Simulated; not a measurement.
**Formation energy of Zr3Al (antiAuCu3 structure)**

The computed numbers are results of PBEsol, scalar-relativistic (no spin polarisation) in a plane-wave PAW code at 420 eV, Γ-centred 8×8×8 mesh, 0.05 eV Gaussian smearing; PAW files: the program's generated set soft_2.

The start was a prototype's sites filled with these elements; the Crystallography Open Database holds the compound in this structure.

The structure is cubic, space group Pm-3m (No. 221). The conventional cell has a = 4.330 Å, b = 4.330 Å, c = 4.330 Å, α = 90.00°, β = 90.00°, γ = 90.00°. Zr (site symmetry 4/mmm) has 8 Zr at 3.06 Å and 4 Al at 3.06 Å as nearest neighbours. Around Al (site symmetry m-3m) lie 12 Zr at 3.06 Å. (Shells end 15 % past the nearest neighbour.)

The elements were computed in their standard states with the same datasets, cutoff and functional. Total energies depend on the potentials used, so only differences within one code and one set of settings carry meaning.

Energy of the relaxed cell (4 atoms, smearing extrapolated to zero): -12911.729 eV. Elements, in eV/atom: Zr -4128.636, Al -524.545.

Task: What is the formation energy?

Result: [-12911.729 − (3 × -4128.636 + 1 × -524.545)] / 4 = -0.32 eV/atom, or -31 kJ per mole of atoms.

The value is for 0 K, without zero-point energy. A negative value shows stability against the elements alone, not against other compounds or structures.

With 39 valence electrons in the calculation's cell and no magnetic order, the bands, two electrons each, can't all be full or empty: band theory demands a metal. (Only strong correlation, outside this picture, could make a Mott insulator of it.) The relaxed cell is 4 % smaller in volume than the cell of this structure in the Crystallography Open Database (21.18 Å³/atom, 1990).

Time and hardware: the PBEsol single point behind this (4 atoms in its input) needed 6.6 s of wall time on 4 threads (processor not recorded). The program was a development build.
